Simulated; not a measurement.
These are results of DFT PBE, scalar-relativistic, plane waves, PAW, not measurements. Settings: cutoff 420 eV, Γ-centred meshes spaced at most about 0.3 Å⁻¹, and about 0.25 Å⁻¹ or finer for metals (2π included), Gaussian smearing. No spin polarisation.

Temperature and zero-point effects are left out.

Question: Order these relaxed structures of LuTi3F by energy, lowest first, with the energy over the lowest of them.
1.

Space group P6/mmm (No. 191). a = 5.431 Å, b = 5.431 Å, c = 4.177 Å, α = 90.00°, β = 90.00°, γ = 120.00°
```csv
atom,site,symmetry,x,y,z
Lu,1a,6/mmm,0.0000,0.0000,0.0000
Ti,3g,mmm,0.5000,0.0000,0.5000
F,1b,6/mmm,0.0000,0.0000,0.5000
```

2.

Space group Pm-3m (No. 221). a = 4.402 Å, b = 4.402 Å, c = 4.402 Å, α = 90.00°, β = 90.00°, γ = 90.00°
| atom | site | symmetry | x | y | z |
| --- | --- | --- | --- | --- | --- |
| Lu | 1b | m-3m | 0.5000 | 0.5000 | 0.5000 |
| Ti | 3d | 4/mm.m | 0.5000 | 0.0000 | 0.0000 |
| F | 1a | m-3m | 0.0000 | 0.0000 | 0.0000 |

Answer: 2 (0 meV/atom), 1 (663 meV/atom). Forms: cell 2 antiperovskite type, Pm-3m; cell 1 P6/mmm. Counting Lu or Ti atoms around F (for each partner element, those within 1.25 times its shortest distance or 1.15 times the sum of covalent radii, where it is the nearest in units of that sum or under 1.3; a plus sign parts groups by distance over the sum of covalent radii): cell 2 has F 6; cell 1 has F 2+6. Both come from invented guesses.

Cells relaxed within their symmetry can be saddle points. Some structure types and database cells were kept out of the candidates from the start, so a known form may be missing.
